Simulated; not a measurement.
An input:

```yaml
crystal:
  lattice:
    - [0.0, 1.5481131777, 1.5481131777]
    - [1.5481131777, 0.0, 1.5481131777]
    - [1.5481131777, 1.5481131777, 0.0]
  atoms:
    - { symbol: C, position: [0.0, 0.0, 0.0] }
hamiltonian:
  xc: r2scan
  pseudopotentials:
    kind: paw_fr
    paw:
      C: "pseudopotentials/C.paw"
basis:
  ecutwfc: 500
  fft_grid_basis: typed
kpoints:
  mp_grid: { grid: [17, 17, 17], shift: [0, 0, 0] }
magnetization:
  noncollinear: true
  spin_orbit: true
scf:
  occupations: { method: fermi_dirac, width: 0.1 }
output:
  write_density: true
  write_potential: true
  elf: true
  volumetric_format: npy
```

Terminal output

```
Engine: dft, x86_64-unknown-linux-gnu
Pseudopotentials: kind: paw_fr
Pseudopotential: C, paw_fr, valence charge 4, recommended cutoff 500 eV (meta_gga) 
Functional definition: r2SCAN
  parameter k0 = 0.174
  parameter k1 = 0.065
  parameter a1 = 4.9479
  exchange = r2scan_x(k0 = k0, k1 = k1, a1 = a1)
  correlation = r2scan_c
non-collinear run that drives no moment, with spin-orbit: no starting moment large enough to seed its density (crystal.atoms[].spin), no starting occupations that ask for one, no magnetisation constraint and no magnetic field, so the semilocal B_xc is pinned to zero
Crystal: 1 atoms, lattice volume = 7.421 Å³
Basis set: ecut = 500 eV, 169 PW (Γ), exchange–correlation on 64×64×64 points (64 copies of the dense FFT grid, shifted against one another)
Bands: 12, of which v1, the nominal top of the filled ones, is band 4 counted from 1 (3 counted from 0)
Symmetry: 48 space group operations + 48 with time reversal
Magnetic group: BNS 225.117 (UNI 1619), of the structure as read, at distance tolerance 2.0e-5 Å
k-points: 165 of 4913
Projection manifold: j_resolved (fully-relativistic pseudo-atomic orbitals)
Non-local potential: C, projectors of the file, l = 0: 2, l = 1: 4, l = 2: 2
PAW form: soft (Blöchl's): semilocal exchange-correlation on the pseudo side does not see the compensation charge
PAW frozen core: C, regenerated for the run's functional (the file was generated under x = pbe(κ = 0.804, μ = 0.2195149727645171), c = pbe(β = 0.06672455060314922))
PAW one-centre angular grid: C, 302 points (default); XC on 249 of its mesh's 2573 points in the sphere
Initial density: superposition of atomic densities (chi_scale 0.1, normalization cell)
Initial wavefunctions: pseudopotential atomic-orbital guess
Functional: x = r2scan, c = r2scan; τ floored in thin density (d = 2e-4 eV/Å³)
iter 1 solved again at ethr=4.58e-4 eV; its pass at ethr=3.10e-3 eV (dr2=1.83e-2 eV) is discarded
SCF iter   1: F=—  HF=-246.819822 eV  |F-HF|=—  |Δ(HF+E_count)|=         —  Δρ=2.24e-2  dr2=1.86e-2  dr2_τ=8.04e-4  dr2_m=0.00e0 (ungated)  ethr=4.58e-4  |M|=0.00e0 ∫|m|=0.00e0 μB  |m|>n=0.0e0 m-floor=0.0e0 τ_xc=0.0e0  β_m=0.30  ⟨swp⟩=1.2  Hψ=7392  notcnv=0
SCF iter   2: F=—  HF=-246.835622 eV  |F-HF|=—  |Δ(HF+E_count)|=   1.58e-2  Δρ=1.44e-2  dr2=7.21e-3  dr2_τ=5.48e-5  dr2_m=0.00e0 (ungated)  ethr=4.58e-4  |M|=0.00e0 ∫|m|=0.00e0 μB  |m|>n=0.0e0 m-floor=0.0e0 τ_xc=0.0e0  β_m=0.54  ⟨swp⟩=2.9  Hψ=1929  notcnv=0  defer=2
SCF iter   3: F=—  HF=-246.838239 eV  |F-HF|=—  |Δ(HF+E_count)|=   2.62e-3  Δρ=2.31e-3  dr2=1.96e-4  dr2_τ=3.04e-6  dr2_m=0.00e0 (ungated)  ethr=1.80e-4  |M|=0.00e0 ∫|m|=0.00e0 μB  |m|>n=0.0e0 m-floor=0.0e0 τ_xc=0.0e0  β_m=0.61  ⟨swp⟩=2.9  Hψ=1724  notcnv=0  defer=2
SCF iter   4: F=—  HF=-246.838445 eV  |F-HF|=—  |Δ(HF+E_count)|=   2.06e-4  Δρ=3.31e-4  dr2=3.85e-6  dr2_τ=4.03e-8  dr2_m=0.00e0 (ungated)  ethr=4.89e-6  |M|=0.00e0 ∫|m|=0.00e0 μB  |m|>n=0.0e0 m-floor=0.0e0 τ_xc=0.0e0  β_m=0.80  ⟨swp⟩=2.1  Hψ=1304  notcnv=0  defer=2
SCF iter   5: F=—  HF=-246.838449 eV  |F-HF|=—  |Δ(HF+E_count)|=   4.06e-6  Δρ=1.62e-5  dr2=9.64e-9  dr2_τ=5.40e-10  dr2_m=0.00e0 (ungated)  ethr=2.50e-9  |M|=0.00e0 ∫|m|=0.00e0 μB  |m|>n=0.0e0 m-floor=0.0e0 τ_xc=0.0e0  β_m=0.81  ⟨swp⟩=1.9  Hψ=3837  notcnv=0
SCF iter   6: F=-246.838449 eV  HF=-246.838449 eV  |F-HF|=6.42e-10  |Δ(HF+E_count)|=   2.16e-8  Δρ=2.58e-6  dr2=1.50e-10  dr2_τ=8.78e-12  dr2_m=0.00e0 (ungated)  ethr=2.41e-10  |M|=0.00e0 ∫|m|=0.00e0 μB  |m|>n=0.0e0 m-floor=0.0e0 τ_xc=0.0e0  ⟨swp⟩=1.0  Hψ=2793  notcnv=0
SCF 1 converged in 6 iterations: F = -246.838449 eV  dr2 = 1.50e-10
SCF converged after 6 iterations
Magnetization: |M| = 0.0000 μB,  M = (+0.0000, +0.0000, +0.0000) μB
Absolute magnetization: 0.0000 μB (∫|m|)
  site 0: m = (+0.0000, +0.0000, +0.0000) μB, |m| = 0.0000 μB  (R = 0.90 Å)
Free energy (F): -246.838449 eV
Harris-Foulkes:  -246.838449 eV  (|F-HF|=6.42e-10)
Internal energy: -246.829319 eV  (E = F + TS)
E sigma→0 (E₀):  -246.833884 eV
Entropy (-TS):   -0.009130 eV (-9.130 meV/atom)
Fermi energy:    10.235487 eV
--- Per-component energies (eV) ---
  E_band       = 10.524744
  E_kinetic    = 76.485462
  E_local      = -43.331992  (includes V_loc(G=0)·N_el)
  E_nonlocal   = 28.435600
  E_hartree    = 5.658721
  E_xc         = -44.774147
  E_vxc        = -62.105178  (∫ρ·V_xc dr)
  E_paw        = -98.695303  (= ΣΔE_a)
  E_vpaw       = -3.809713  (= ΣTr[D̂ρ^β])
  E_aug_tail   = 0.000000  (compensation charges beyond the density's cutoff)
  E_vtau       = 3.533169  (kinetic-family band-sum trace: ∫τ·v_τ [+ j·A + Jᵃ·Aᵃ] dr)
  E_ewald      = -170.582847
  E_core_change = -0.024813  (= ΣΔE_core)
  E_smearing   = -0.009130  (= −TS)
  E_closure    = 0.000000  (closes the sum)
  Σ components = -246.838449   (vs F -246.838449, Δ=0.00e0)
--- Band table (eV; the first three rows and the last of 165) ---
  k-point 0: bands = ["-9.5342", "-9.5342", "18.6714", "18.6714", "18.6906", "18.6906", "18.6906", "18.6906", "41.2001", "41.2001", "41.2001", "41.2001"]
  k-point 1: bands = ["-9.3899", "-9.3899", "18.2297", "18.2297", "18.6003", "18.6003", "18.6128", "18.6128", "39.9164", "39.9164", "41.4187", "41.4187"]
  k-point 2: bands = ["-8.9577", "-8.9577", "16.9196", "16.9196", "18.3855", "18.3855", "18.3980", "18.3980", "38.1271", "38.1271", "41.9349", "41.9349"]
  k-point 164: bands = ["4.5235", "4.5235", "6.6265", "6.6265", "7.0057", "7.0057", "10.1145", "10.1145", "30.9992", "30.9992", "38.0216", "38.0216"]
```

Launched by

```sh
dft run input.yaml --threads 1 --pin off --max-ram 3584MiB --backend cpu --events-out ev --progress --plain --runs-dir out
```

On 1 thread of Intel(R) Xeon(R) Platinum 8259CL CPU @ 2.50GHz (Skylake/Cascade Lake) (shared host) this took about 13 s of wall time and 13 s of CPU time.
